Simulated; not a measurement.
Level of theory: DFT PBE, scalar-relativistic, plane waves, PAW. Settings: cutoff 420 eV, Γ-centred meshes spaced at most about 0.3 Å⁻¹, and about 0.25 Å⁻¹ or finer for metals (2π included), Gaussian smearing. Spin is collinear.

These are static total energies at zero pressure.

Two relaxed structures of Al₃Co₂Ni:

A. (parallel moments up to 0.6 μB) Space group P-3m1 (No. 164), trigonal, a = 4.063 Å, c = 4.972 Å. Around Al on a site of symmetry -3m lie 2 Ni at 2.49 Å, 6 Co at 2.49 Å and 6 Al at 2.86 Å; around Al on a site of symmetry 3m lie 5 Co at 2.47–2.50 Å, 3 Ni at 2.49 Å and 6 Al at 2.86–2.89 Å; Co is surrounded by 8 Al at 2.47–2.50 Å, 3 Ni at 2.87 Å and 3 Co at 2.88 Å; Ni has 8 Al at 2.49 Å and 6 Co at 2.87 Å.

B. (parallel moments up to 0.3 μB) Space group P4/mmm (No. 123), tetragonal, a = 2.875 Å, c = 8.568 Å. Around Al on a site of symmetry 4mm lie 4 Co at 2.47 Å, 4 Ni at 2.50 Å and 6 Al at 2.83–2.91 Å; around Al on a site of symmetry 4/mmm lie 8 Co at 2.49 Å and 6 Al at 2.83–2.87 Å; Ni has 8 Al at 2.50 Å, 2 Co at 2.85 Å and 4 Ni at 2.87 Å; around Co lie 8 Al at 2.47–2.49 Å, 1 Ni at 2.85 Å and 5 Co at 2.87 Å.

Task: Which placement of the atoms is lower in energy, and by how much?

Result: B is lower, by 12 meV/atom. The two share one framework of sites and differ in which element sits where. A has space group P-3m1 (No. 164), 11.8 Å³/atom and no gap on its mesh; B has space group P4/mmm (No. 123), 11.8 Å³/atom and no gap. Counting all near atoms (those within 1.25 times the shortest distance at each site; a plus sign parts nearer from farther groups), A and B both have Al 8+6, Co 8+6, Ni 8+6. Both come from invented guesses.

For metals, differences of a few meV/atom aren't resolved. Another magnetic order may lie lower. Cells relaxed within their symmetry can be saddle points.
